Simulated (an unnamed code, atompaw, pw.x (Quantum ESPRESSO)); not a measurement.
## Au: does the PAW (atompaw) potential hold in the solid?

gold, PAW, made with atompaw 4.2.0.5 (PBEsol, scalar-relativistic). Core [Kr] 4d10 4f14, reference 5s2 5p6 5d10 6s1 6p0. Waves: 5s (bound): rc 1.50 bohr; 6s (bound): rc 1.90 bohr; 5p (bound): rc 1.75 bohr; 6p (bound, empty): rc 1.90 bohr; 5d (bound): rc 1.25 bohr; 5d channel at 2.4 Ry: rc 1.90 bohr. Local part: ultrasoft scheme with l = 3 at -0.5 Ry, radius 1.30 bohr. Core correction: smooth core density matched at 1.10 bohr. Augmentation charge: sinc compensation charge, radius 1.60 bohr; PAW radius 1.90 bohr; waves and projectors: custom rrkj gramschmidtortho.

Crystal test: sc Au in pw.x 7.5, no spin, 12³ k-points, Fermi–Dirac smearing 0.01 Ry, cutoffs 145/900 Ry. The reference is all-electron LAPW (unnamed code) with the same functional, mesh and smearing; V0 and B0 come from Birch–Murnaghan fits to the pressures at five volumes. Errors are pseudo minus all-electron; Δ is the rms difference of the E(V) curves that follow from these fits, minima aligned, over ±6 % about the mean V0. Mesh and smearing are coarse, so the numbers serve the comparison and aren't converged zero-temperature values; the lattice is a test structure that the element need not adopt.

All-electron: a0 = 2.693 Å (V0 = 19.54 Å³/atom), B0 = 131.7 GPa.

Question: How far does the potential miss the all-electron equation of state?

Answer: mean pressure error (GPa): -0.26; a0 (Å): 2.692; a0 error (%): -0.06; B0 error (%): +0.5; Δ (meV/atom): 1.1.

| V (Å³/atom) | P all-electron (GPa) | P pseudo (GPa) |
| --- | --- | --- |
| 18.515 | 8.26 | 7.96 |
| 19.002 | 3.97 | 3.69 |
| 19.489 | 0.34 | 0.11 |
| 19.976 | -2.74 | -2.98 |
| 20.463 | -5.34 | -5.57 |

Question: At the middle volume, how do free energy and pressure move when the wave cutoff is lowered (ecutrho held at 900 Ry)?

Answer:

```csv
cutoff (Ry),shift of F (meV/atom),shift of P (GPa)
65,+85.0,-4.23
87,+28.2,-0.12
116,+5.1,-0.39
```

Input at the middle volume:

```
&control
  calculation='scf', prefix='x', pseudo_dir='./', outdir='./tmp', tstress=.true., disk_io='none'
/
&system
  ibrav=0, nat=1, ntyp=1, ecutwfc=145, ecutrho=900, nbnd=18,
  occupations='smearing', smearing='fd', degauss=0.01
/
&electrons
  conv_thr=1e-09, mixing_beta=0.4, electron_maxstep=70
/
ATOMIC_SPECIES
Au 1.0 Au.UPF
CELL_PARAMETERS angstrom
  2.69110010 0.00000000 0.00000000
  0.00000000 2.69110010 0.00000000
  0.00000000 0.00000000 2.69110010
ATOMIC_POSITIONS crystal
Au 0.0000 0.0000 0.0000
K_POINTS automatic
12 12 12 0 0 0
```

```bash
pw.x < Au.scf.in > Au.scf.out
```

Lines of the output:

```
Message from routine setup:
     using ibrav=0 with symmetry is DISCOURAGED, use correct ibrav instead
     lattice parameter (alat)  =       5.0854  a.u.
     unit-cell volume          =     131.5183 (a.u.)^3
     number of electrons       =        19.00
     number of Kohn-Sham states=           18
     kinetic-energy cutoff     =     145.0000  Ry
     charge density cutoff     =     900.0000  Ry
     scf convergence threshold =      1.0E-09
     Exchange-correlation= SLA PW PSX PSC
     number of k points=    84  Fermi-Dirac smearing, width (Ry)=  0.0100
     iteration #  1     ecut=   145.00 Ry     beta= 0.40
     total energy              =    -952.18559191 Ry
     estimated scf accuracy    <       0.08224442 Ry
     iteration #  2     ecut=   145.00 Ry     beta= 0.40
     total energy              =    -952.20479400 Ry
     estimated scf accuracy    <       0.00204175 Ry
     iteration #  3     ecut=   145.00 Ry     beta= 0.40
     total energy              =    -952.20529615 Ry
     estimated scf accuracy    <       0.00100017 Ry
     iteration #  4     ecut=   145.00 Ry     beta= 0.40
     total energy              =    -952.20526896 Ry
     estimated scf accuracy    <       0.00087812 Ry
     iteration #  5     ecut=   145.00 Ry     beta= 0.40
     total energy              =    -952.20538901 Ry
     estimated scf accuracy    <       0.00001482 Ry
     iteration #  6     ecut=   145.00 Ry     beta= 0.40
     total energy              =    -952.20540590 Ry
     estimated scf accuracy    <       0.00000051 Ry
     iteration #  7     ecut=   145.00 Ry     beta= 0.40
     total energy              =    -952.20540559 Ry
     estimated scf accuracy    <       0.00000148 Ry
     iteration #  8     ecut=   145.00 Ry     beta= 0.40
     total energy              =    -952.20540544 Ry
     estimated scf accuracy    <       0.00000030 Ry
     iteration #  9     ecut=   145.00 Ry     beta= 0.40
     the Fermi energy is    16.4539 ev
!    total energy              =    -952.20540555 Ry
     estimated scf accuracy    <          8.3E-10 Ry
     smearing contrib. (-TS)   =      -0.00164612 Ry
     convergence has been achieved in   9 iterations
          total   stress  (Ry/bohr**3)                   (kbar)     P=        1.05
     Message from routine punch:
     Nothing written, as per user request (disk_io='none')
```

The run at the middle volume (84 k-points, 9 iterations) took about 43 s on one core of a shared host (Intel(R) Xeon(R) 6975P-C, 192 threads, 378 GiB, load 46).
